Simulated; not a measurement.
# YbPd2P2 (I4/mmm): equation of state

The task here is to estimate one member of a computed series from the others.

Program: an electronic-structure code. Level of theory: DFT PBE, scalar-relativistic, plane waves, PAW. These are calculated values, not measurements.

### Starting point

Symmetry: I4/mmm, No. 139, tetragonal system. Conventional cell: a = 4.129 Å, b = 4.129 Å, c = 9.801 Å, α = 90.00°, β = 90.00°, γ = 90.00°. Yb (site symmetry 4/mmm) is surrounded by 8 P at 3.12 Å and 8 Pd at 3.20 Å. P (site symmetry 4mm) is surrounded by 1 P at 2.19 Å and 4 Pd at 2.47 Å and 4 Yb at 3.12 Å. Pd (site symmetry -4m2) is surrounded by 4 P at 2.47 Å.

As a file:

```xyz
5
Lattice="-2.0647 2.0647 4.9006 2.0647 -2.0647 4.9006 2.0647 2.0647 -4.9006" Properties=species:S:1:pos:R:3 pbc="T T T"
Yb    0.0000    0.0000    0.0000
P     0.0000    0.0000    3.8069
P     0.0000    0.0000    5.9943
Pd    0.0000    2.0647    2.4503
Pd    2.0647    0.0000    2.4503
```

This cell comes from an earlier session at PBE: 16.714 Å³/atom at 0.00 GPa, on a 14×14×14 mesh.

Volume factors to run: 0.980, 1.020, 0.960, 1.040.

The first run:

Contents of input.yaml:

```yaml
crystal:
  lattice:
    - [-2.0508916564, 2.0508916564, 4.8677336137]
    - [2.0508916564, -2.0508916564, 4.8677336137]
    - [2.0508916564, 2.0508916564, -4.8677336137]
  atoms:
    - { symbol: Yb, position: [0.0, 0.0, 0.0] }
    - { symbol: P, position: [0.3884132406, 0.3884132406, 0.0] }
    - { symbol: P, position: [0.6115867594, 0.6115867594, 0.0] }
    - { symbol: Pd, position: [0.75, 0.25, 0.5] }
    - { symbol: Pd, position: [0.25, 0.75, 0.5] }
basis:
  ecutwfc: 420
  ecutrho_ratio: 4
kpoints:
  mp_grid: { grid: [14, 14, 14] }
hamiltonian:
  xc: pbe
scf:
  occupations: { method: gaussian, width: 0.05 }
output:
  forces: true
  stress: true
  eigenvalues: true
relax:
  f_tol: 0.01
  max_steps: 40
  cell: { stress_tol: 0.1, fix: [volume] }
```

Command:

```
$ dft run input.yaml --threads 2 --pin off --max-ram 5120MiB --backend cpu --events-out ev --progress --plain --runs-dir out
```

Among the steps run: Scaling the volume by 0.980; Scaling the volume by 1.020; Scaling the volume by 0.960; At 1.040 of the relaxed volume.

One table of the session follows, with a row left open; its other results are not shown here.

It belongs to the step «Energy and pressure against volume». 

| volume (Å³/atom) | energy (meV/atom) | pressure (GPa) |
| --- | --- | --- |
| 16.045 | 10.53 | 5.25 |
| 16.380 | 2.53 | 2.47 |
| 16.714 | 0.00 | 0.00 |
| 17.048 | ? | ? |
| 17.382 | 9.03 | -4.15 |

Estimate the missing values for volume (Å³/atom) = 17.048.

Worked estimate for «energy (meV/atom)». A straight line through the neighbours (16.714, 0.00) and (17.382, 9.03) gives 0.00 + (9.03 − 0.00) × (17.048 − 16.714) / (17.382 − 16.714) = 4.51; a parabola fitted to 3 rows on both sides gives 2.17.

The run gave: energy (meV/atom): 2.35; pressure (GPa): -2.20. In «energy (meV/atom)» the line misses by +2.16 and the parabola by -0.18.

Wall times with 5 atoms in the input, where recorded: PBE fixed-volume relaxation (4 runs), 3.7 to 4.1 min each; PBE single point, 4 min. They ran on 2 threads of Intel Xeon at 2.5 GHz (Skylake/Cascade Lake). Each time covers all that its run computed. The hosts were shared, and the program was a development build.
